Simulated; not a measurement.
All numbers below come from DFT PBE, scalar-relativistic, plane waves, PAW. Settings: cutoff 420 eV, Γ-centred meshes spaced at most about 0.3 Å⁻¹, and about 0.25 Å⁻¹ or finer for metals (2π included), Gaussian smearing. No spin polarisation.

Each guess is relaxed in cell and atoms at zero pressure, on a coarse mesh first where it starts far from rest and then on a converged one. The steps can't lower the symmetry of the start, but it can rise. Energies are static (0 K, no zero-point motion).

Two unrelaxed guesses for Mg3ZrN:

A.

```
CELL_PARAMETERS angstrom
3.45947 0.00000 0.00000
-1.72973 2.99599 0.00000
0.00000 0.00000 8.99709
ATOMIC_POSITIONS crystal
Mg 0.33333 0.66667 0.38649
Mg 0.66667 0.33333 0.38649
Mg 0.00000 0.00000 0.38706
Zr 0.00000 0.00000 0.04054
N 0.00000 0.00000 0.79971
```

B.

```
CELL_PARAMETERS angstrom
3.38757 0.00000 0.00000
0.00000 3.38757 0.00000
0.00000 0.00000 6.70213
ATOMIC_POSITIONS crystal
Mg 0.00000 0.00000 0.00000
Mg 0.50000 0.50000 0.21674
Mg 0.50000 0.50000 0.78326
Zr 0.50000 0.50000 0.50000
N 0.00000 0.00000 0.50000
```

Question: Do they relax into the same structure? If not, which is lower?

Answer: No. B ends lower, by 0.62 eV/atom. A: P6mm at 18.7 Å³/atom → P6mm at 30.7 Å³/atom; B: P4/mmm at 15.4 Å³/atom → P4/mmm at 21.6 Å³/atom. Counting Mg or Zr atoms around N (for each partner element, those within 1.25 times its shortest distance or 1.15 times the sum of covalent radii, where it is the nearest in units of that sum or under 1.3; a plus sign parts groups by distance over the sum of covalent radii), the end of A has N 1+1 and the end of B has N 4. End of A. Conventional cell: a = 5.037 Å, c = 6.995 Å. Around Mg on a site of symmetry 3m lie 3 Mg at 2.91 Å, 3 Zr at 3.27 Å and 3 Mg at 3.38 Å; around Zr lie 1 N at 1.81 Å, 7 Mg at 3.24–3.27 Å and 1 Mg at 3.76 Å; N is surrounded by 1 Zr at 1.81 Å and 1 Mg at 1.95 Å; 1 more site not described. End of B. Conventional cell: a = 3.101 Å, c = 11.245 Å. Mg on a site of symmetry 4/mmm has 12 Mg at 3.10–3.21 Å; around Zr lie 4 N at 2.19 Å, 4 Zr at 3.10 Å and 2 Mg at 3.27 Å; N is surrounded by 4 Zr at 2.19 Å; 1 more site not described.

Ends held by symmetry can be saddle points. Neither end is the lowest form computed: that has space group P4/nmm (No. 129) and lies 0.31 eV/atom below the better end. Some structure types and database cells were kept out of the candidates from the start, so a known form may be missing.
